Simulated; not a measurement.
# SnO2: rattling a relaxed structure

The structure comes from a generated guess, relaxed at this level; another structure or a mixture of phases may lie lower.

The calculation used DFT PBE+D3(BJ), scalar-relativistic, plane waves, PAW. Cutoff 420 eV; k points 10×10×6 on the computed 3-atom cell (Γ-centred); Gaussian smearing, width 0.02 eV; no spin polarisation.

The cell below (3 atoms, space group P-3m1 (No. 164)) is relaxed within its symmetry.

```yaml
crystal:
  lattice:
    - [2.78521, -1.60830, 0.00042]
    - [2.78521, 1.60830, 0.00042]
    - [0.00073, 0.00000, 4.60039]
  atoms:
    - { symbol: Sn, position: [0.00000, 0.00000, 0.00000] }
    - { symbol: O, position: [0.66672, 0.66672, 0.78027] }
    - { symbol: O, position: [0.33328, 0.33328, 0.21973] }
```

For the test a repeat of it with 6 atoms (edges 3.22, 4.60, 5.57 Å) was strained at random (σ = 1.5 % a component), the atoms were moved at random (σ = 0.15 Å), and all was relaxed again on a coarse 4×4×4 mesh (in the run’s order of axes) with 0.10 eV smearing, with no symmetry imposed.

Q: Does it come back?

A: It returns, within 1 meV/atom of the unmoved cell on that mesh and with the same symmetry when read at 0.1 Å (C2/m at 0.01 Å, so small strains and shifts remain). No instability shows in this cell; modes of other wave vectors, which need another repeat, aren't tested.

Wall time of the runs, where recorded: PBE+D3(BJ) single point (6 atoms), 9.4 s; PBE+D3(BJ) cell relaxation (2 runs, 3 to 6 atoms), 2.1 to 2.3 min each. They ran on one thread of Intel Xeon at 2.5 GHz (Skylake/Cascade Lake). Each time covers all that its run computed. The hosts were shared, so the times are rough. The program was a development build.
